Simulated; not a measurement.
Theory: DFT PBE, scalar-relativistic, plane waves, PAW. All cells share a 420 eV cutoff and Γ-centred k meshes spaced at most about 0.3 Å⁻¹ (about 0.25 or finer for metals, 2π included). No spin polarisation.

All energies are static (0 K, no zero-point motion).

Compare these two cells of GaSn4S3, each relaxed at this level.

A. Space group Pm-3m (No. 221), cubic, a = 5.792 Å. Ga is surrounded by 6 Sn at 2.90 Å; Sn on a site of symmetry 4/mmm has 2 Ga at 2.90 Å and 4 S at 2.90 Å; Sn on a site of symmetry m-3m has 6 S at 2.90 Å; S has 6 Sn at 2.90 Å.

B. Space group Pm-3m (No. 221), cubic, a = 5.814 Å. Ga has 6 S at 2.91 Å; Sn on a site of symmetry 4/mmm has 2 Sn at 2.91 Å and 4 S at 2.91 Å; Sn on a site of symmetry m-3m is surrounded by 6 Sn at 2.91 Å; S is surrounded by 2 Ga at 2.91 Å and 4 Sn at 2.91 Å.

Question: Which placement of the atoms is lower in energy, and by how much?

Answer: A is lower, by 72 meV/atom. The two share one framework of sites and differ in which element sits where. A has space group Pm-3m (No. 221), 24.3 Å³/atom and no gap on its mesh; B has space group Pm-3m (No. 221), 24.6 Å³/atom and no gap. Counting S atoms around Ga and Sn (those within 1.25 times the shortest such distance or 1.15 times the sum of covalent radii; the shortest distance is added where it is long for a bond; a slash parts the counts of unlike sites), A has Ga 12 from 4.1 Å, Sn 4 from 2.9 Å/6 from 2.9 Å and B has Ga 6 from 2.9 Å, Sn 4 from 2.9 Å/12 from 4.1 Å. Both come from invented guesses.

In Pm-3m at 24.3 Å³/atom, Pm-3m at 24.6 Å³/atom an odd number of electrons in the primitive cell allows no gap without spin; a larger cell or a magnetic state could open one.
